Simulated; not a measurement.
AlCl:

```
Al Cl
1.0
     0.00000    2.84863    2.84863
     2.84863    0.00000    2.84863
     2.84863    2.84863    0.00000
Al Cl
1 1
Direct
  0.50000 0.50000 0.50000
  0.00000 0.00000 0.00000
```

The cell was built by a generator and needn't be a form met in nature.

* Program: an electronic-structure code
* Task: relaxation of cell and atoms
* Functional: HSE03
* Potentials or basis: built-in PAW
* Cutoff: 420 eV (not typed: the program's choice for these potentials)
* k mesh: 4 × 4 × 4
* Occupations: fermi-dirac, width 0.05 eV
* Spin: no spin polarisation

At the start: volume 23.12 Å³/atom.

Question: How do energy, volume and symmetry change on relaxing?

Answer: It ends after 6 steps and the volume is 28.76 Å³/atom (+24.4 %); space group Fm-3m (No. 225, to 0.05 Å).

Step by step:
| step | energy change (eV) | largest force (eV/Å) | volume (Å³) |
| --- | --- | --- | --- |
| 1 | 0.0000 | 0.0000 | 46.23 |
| 2 | -0.1479 | 0.0000 | 52.12 |
| 3 | -0.1825 | 0.0000 | 59.79 |
| 4 | -0.1882 | 0.0000 | 57.84 |
| 5 | -0.1884 | 0.0000 | 57.53 |
| 6 | -0.1893 | 0.0000 | 57.53 |

Final structure:
```
Al Cl
1.0
     0.00000    3.06395    3.06395
     3.06395    0.00000    3.06395
     3.06395    3.06395    0.00000
Al Cl
1 1
Direct
  0.50000 0.50000 0.50000
  0.00000 0.00000 0.00000
```

Caveat: the k mesh is coarse (spacing up to 0.48 Å⁻¹), so the values aren't converged, least of all with exact exchange; the volume moved by over 15 %; the plane-wave basis is chosen anew once the cell has moved, so the energies of steps on either side of that aren't comparable; the PAW data sets come from PBE, with cores solved anew for the run's functional, which leaves a small shift of forces and pressure.

A run of the HSE03 cell relaxation behind this (2 atoms in its input) needed 24 s on 2 threads of Arm Neoverse V1, with a peak memory of 0.57 GiB. The command was `dft run input.yaml --threads 2 --pin off --max-ram 5632MiB --backend cpu --events-out ev --progress --plain --runs-dir out`. The host was shared, and the program was a development build.
